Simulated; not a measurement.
## SnO₂: formation energy and pressure against volume per atom

Plane-wave density functional theory, PAW datasets, Gaussian smearing 0.05 eV: one cell in which all forces lie under 0.002 eV/angstrom; stress (xx yy zz yz xz xy) and pressure positive in compression; site moments are of spin alone; formation energy from the elements run alike, uncorrected. The results are calculated, by an electronic-structure code.

Cell of the first row (space group Fm-3m, No. 225):
```
SnO2
1.0
      0.0000     2.4881     2.4881
      2.4881     0.0000     2.4881
      2.4881     2.4881     0.0000
Sn O
1 2
Direct
  0.00000 0.00000 0.00000
  0.25000 0.25000 0.25000
  0.75000 0.75000 0.75000
```

Settings of every row: paw set soft_2; functional PBEsol; spin treatment none; moment partition spheres; spin axis none; wave cutoff 420 eV; k mesh 10x10x10; SCF start atoms; lower state search light; symmetry use detected.

Atom first moment, atom hubbard u: 0 on all atoms.

Limits: the cell comes from a prototype or a list of computed structures and needn't be the stable phase.

```csv
row,volume per atom (Å³),formation energy (eV per atom),pressure (GPa),energy above relaxed cell (meV per atom)
1,10.269,-1.4718,15.65,31.35
2,10.519,?,?,?
3,10.739,-1.5004,4.28,2.82
4,10.958,-1.5032,-0.11,0
5,11.177,-1.5004,-3.95,2.74
6,11.34,-1.495,-6.60,8.18
7,11.396,-1.4925,-7.45,10.65
```

Question: what formation energy and pressure should row 2 give?

Worked fit of formation energy. Take u = (V_r/V)^(2/3) − 1 with V_r = 11.067 Å³ an atom, which is twice the finite (Eulerian) strain; such expansions in the strain, on which the Birch-Murnaghan equation of state is built, carry the rest volume and the bulk modulus. The shown rows have u = 0.05116, 0.02026, 0.00662, -0.00657, -0.01611, -0.01934. Least squares give formation energy = −1.50248 − 0.2157 × u + 15.608 × u² + 6.43 × u³ eV per atom; a parabola predicts inner rows, each left out in turn, worse (root mean square 9.4e-05 against 5.4e-05 eV per atom). All shown rows lie on it to the printed digit. The withheld row has u = 0.03444, so the fit gives −1.50248 − 0.2157 × (0.03444) + 15.608 × (0.03444)² + 6.43 × (0.03444)³ = -1.4911 eV per atom.

The calculation gave -1.4912 eV per atom. The fit lies 0.0001 eV per atom (0.32 % of the column's range) above it, one unit of the last digit.

Worked fit of pressure. Take u = (V_r/V)^(2/3) − 1 with V_r = 11.067 Å³ an atom, which is twice the finite (Eulerian) strain; such expansions in the strain, on which the Birch-Murnaghan equation of state is built, carry the rest volume and the bulk modulus. The shown rows have u = 0.05116, 0.02026, 0.00662, -0.00657, -0.01611, -0.01934. Least squares give pressure = −2.099 + 295.26 × u + 1007.9 × u² GPa; a straight line predicts inner rows, each left out in turn, worse (root mean square 0.62 against 0.035 GPa). The rows lie off it by 0.01, -0.02, -0.01, 0.05, -0.01, -0.02 (root mean square 0.024 GPa). The pressure vanishes at u = 0.0069, or V = 10.95 Å³ an atom, and there the bulk modulus at fixed shape and fractions is B = −V dP/dV = (2/3)(1 + u) dP/du = 208 GPa. The withheld row has u = 0.03444, so the fit gives −2.099 + 295.26 × (0.03444) + 1007.9 × (0.03444)² = 9.27 GPa.

The calculation gave 9.24 GPa. The fit lies 0.03 GPa (0.13 % of the column's range) above it; its largest miss of a shown row is 0.05 GPa.

The other values of row 2: energy above relaxed cell 11.94 meV per atom.

Timing: 7 timed runs behind this (PBEsol single point; inputs of 3 atoms) took 0.67 to 0.75 s of wall time each (median 0.68 s), on 4 threads (processor not recorded). Launch command: `dft run input.yaml --threads 4 --pin off --max-ram 4096MiB --backend cpu --events-out ev --progress --plain --runs-dir out`. The program was a development build.
